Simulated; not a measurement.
**TlF: a single-point run**

The task is a single-point run on TlF. The structure is shown as the input types it. The cell is built on a prototype (rocksalt) and needn't be the phase found in nature.

Computed with an electronic-structure code (density functional or hybrid calculation with the settings of its input, plane waves (as first typed), unless a step's input says otherwise).

1 further run of the same task is left out (it didn't finish).

## (1) Starting point

Symmetry: Fm-3m, No. 225, cubic system. The conventional cell has a = 5.566 Å, b = 5.566 Å, c = 5.566 Å, α = 90.00°, β = 90.00°, γ = 90.00°. Tl (site symmetry m-3m) has 6 F at 2.78 Å as nearest neighbours. Around F (site symmetry m-3m) lie 6 Tl at 2.78 Å.

Structure file:

```cif
data_structure
_symmetry_space_group_name_H-M 'P 1'
_symmetry_Int_Tables_number 1
_cell_length_a 3.9357
_cell_length_b 3.9357
_cell_length_c 3.9357
_cell_angle_alpha 60.000
_cell_angle_beta 60.000
_cell_angle_gamma 60.000
_cell_volume 43.11
loop_
_atom_site_label
_atom_site_type_symbol
_atom_site_fract_x
_atom_site_fract_y
_atom_site_fract_z
_atom_site_occupancy
Tl1 Tl 0.00000 0.00000 0.00000 1
F1 F 0.50000 0.50000 0.50000 1
```

## (2) The run

Contents of input.yaml:

```yaml
crystal:
  lattice:
    - [0.0, 2.7829731092, 2.7829731092]
    - [2.7829731092, 0.0, 2.7829731092]
    - [2.7829731092, 2.7829731092, 0.0]
  atoms:
    - { symbol: Tl, position: [0.0, 0.0, 0.0] }
    - { symbol: F, position: [0.5, 0.5, 0.5] }
kpoints:
  mp_grid: { grid: [6, 6, 6] }
hamiltonian:
  xc: pbe
scf:
  occupations: { method: gaussian, width: 4 }
  n_extra_bands: 4
output:
  forces: true
  stress: true
  eigenvalues: true
```

Started as:

```console
$ dft run input.yaml --threads 4 --pin off --max-ram 3686MiB --backend cpu --events-out ev --progress --plain --runs-dir out
```

**Question.** How will this run end, and is anything wrong with its input?

The run converged and reported no error. That alone doesn't make the input a sound one.

Look at the input: scf.occupations.method is gaussian; scf.occupations.width is 4. A smearing this wide moves electrons out of filled levels into empty ones.

Run again and compare: delete scf.occupations.width (the default then holds) and set scf.occupations.method to fixed.

Of two timed runs behind this (inputs of 2 atoms), the shorter needed 0.57 s of wall time and the longer 0.71 s, on 4 threads of Arm Neoverse N1. Among them: PBE single point, 0.57 s. The hosts were shared, and the program was a development build.
